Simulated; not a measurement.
All numbers below come from DFT PBE, scalar-relativistic, plane waves, PAW. All cells share a 420 eV cutoff and Γ-centred k meshes spaced at most about 0.3 Å⁻¹ (about 0.25 or finer for metals, 2π included). No spin polarisation.

Each guess is relaxed in cell and atoms at zero pressure, on a coarse mesh first where it starts far from rest and then on a converged one. The steps can't lower the symmetry of the start, but it can rise. Energies are static (0 K, no zero-point motion).

Two unrelaxed guesses for BeTe₃:

A.

```
Be Te
1.0
    -3.03876    3.03876    3.03876
     3.03876   -3.03876    3.03876
     3.03876    3.03876   -3.03876
Be Te
1 3
Cartesian
  0.0000 0.0000 0.0000
  3.0388 0.0000 0.0000
  0.0000 3.0388 0.0000
  0.0000 0.0000 3.0388
```

B.

```
Be Te
1.0
     7.48216    0.00000    0.00000
    -3.74108    6.47974    0.00000
     0.00000    0.00000    5.75413
Be Te
2 6
Cartesian
  0.0000 4.3198 4.3156
  3.7411 2.1599 1.4385
  0.0000 2.1574 1.4385
  1.8727 5.4010 1.4385
  -1.8726 5.4010 1.4385
  3.7410 4.3223 4.3156
  1.8684 1.0787 4.3156
  5.6137 1.0787 4.3156
```

Question: Do they relax into the same structure? If not, which is lower?

Answer: No. B ends lower, by 60 meV/atom. A: Im-3m at 28.1 Å³/atom → Im-3m at 27.2 Å³/atom; B: P6_3/mmc at 34.9 Å³/atom → P6_3/mmc at 27.5 Å³/atom. Counting Te atoms around Be (those within 1.25 times the shortest such distance or 1.15 times the sum of covalent radii; the shortest distance is added where it is long for a bond), the end of A has Be 6 from 3.0 Å and the end of B has Be 6. The end of A holds Te–Te bonds in all directions (shortest 3.01 Å); in the end of B the shortest Te–Te distance is 3.29 Å, near bonding range too. End of A. Conventional cell: a = 6.012 Å. Be has 6 Te at 3.01 Å; around Te lie 2 Be at 3.01 Å and 4 Te at 3.01 Å. End of B. Conventional cell: a = 8.441 Å, c = 3.570 Å. Around Be lie 6 Te at 2.61 Å; around Te lie 2 Be at 2.61 Å.

Ends held by symmetry can be saddle points. Neither end is the lowest form computed: that has space group P-6m2 (No. 187) and lies 45 meV/atom below the better end. Even the lowest of the cells shown lies +0.23 eV/atom against the elements. These runs have no spin–orbit coupling, which can matter for Te. Some structure types and database cells were kept out of the candidates from the start, so a known form may be missing.
